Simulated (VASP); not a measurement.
From VASP inputs to the unnamed code: AlAs (strained zincblende)

INCAR

```
EDIFF = 1E-7
LCHARG = .FALSE.
NBANDS = 11
LASPH = .TRUE.
GGA = PE
SIGMA = 0.02
ISIF = 2
PREC = Accurate
ISMEAR = -1
LREAL = .FALSE.
NELM = 120
IBRION = -1
ENCUT = 520
NSW = 0
LWAVE = .FALSE.
```

KPOINTS

```
KPOINTS created by Atomic Simulation Environment
0
Gamma
8 8 8
0 0 0
```

KPOINTS_OPT

```
special points
6
Reciprocal
0.0000000000 0.0000000000 0.0000000000 1
-0.5000000000 -0.5000000000 0.0000000000 1
-0.3750000000 -0.3750000000 0.2500000000 1
-0.3750000000 0.0000000000 0.3750000000 1
0.0000000000 0.0000000000 0.5000000000 1
-0.5000000000 -0.2500000000 0.2500000000 1
```

POSCAR

```
Al As
 1.0000000000000000
     0.0000000000000000    2.8957031304999998    2.7837825604000002
     2.8957031304999998    0.0000000000000000    2.7837825604000002
     2.8957031304999998    2.8957031304999998    0.0000000000000000
 Al  As
   1   1
Cartesian
  0.0000000000000000  0.0000000000000000  0.0000000000000000
  1.4478515652499997  1.4478515652499997  1.3918912801999999
```

VASP ran with the recommended PBE PAW datasets (8 valence electrons in the cell).

Write an unnamed-code input for this cell and level of theory.



```yaml
crystal:
  lattice:
    - [0.0, 2.8957031305, 2.7837825604]
    - [2.8957031305, 0.0, 2.7837825604]
    - [2.8957031305, 2.8957031305, 0.0]
  atoms:
    - { symbol: Al, position: [0.0, 0.0, 0.0] }
    - { symbol: As, position: [0.25, 0.25, 0.25] }
kpoints:
  mp_grid: { grid: [8, 8, 8] }
  band_path:
    path:
      - [0.0, 0.0, 0.0]
      - [-0.5, -0.5, 0.0]
      - [-0.375, -0.375, 0.25]
      - [-0.375, 0.0, 0.375]
      - [0.0, 0.0, 0.5]
      - [-0.5, -0.25, 0.25]
    npoints: 1
hamiltonian:
  xc: pbe
scf:
  occupations: { method: fermi_dirac, width: 0.02 }
  n_extra_bands: 4
output:
  forces: true
  stress: true
  eigenvalues: true
  write_density: true
  write_potential: true
  elf: true
  volumetric_format: npy
```

Other inputs would serve too.

```json
{"": "gap between bands v and c", "VASP": "1.25 eV", "unnamed code": "1.26 eV"}
{"": "least direct gap", "VASP": "1.70 eV", "unnamed code": "1.69 eV"}
{"": "pressure", "VASP": "0.6 GPa", "unnamed code": "0.4 GPa"}
```

Each program uses its own PAW datasets. VASP's cell holds 8 valence electrons and the unnamed code's 18. The unnamed code's stress includes a Pulay correction; VASP's doesn't.

Run time: the PBE single point behind this (2 atoms in its input) took 23 s on one MPI rank of Intel Xeon Platinum 8488C. Launch command: `mpirun -np 1 vasp_std`. The host was shared with other jobs.
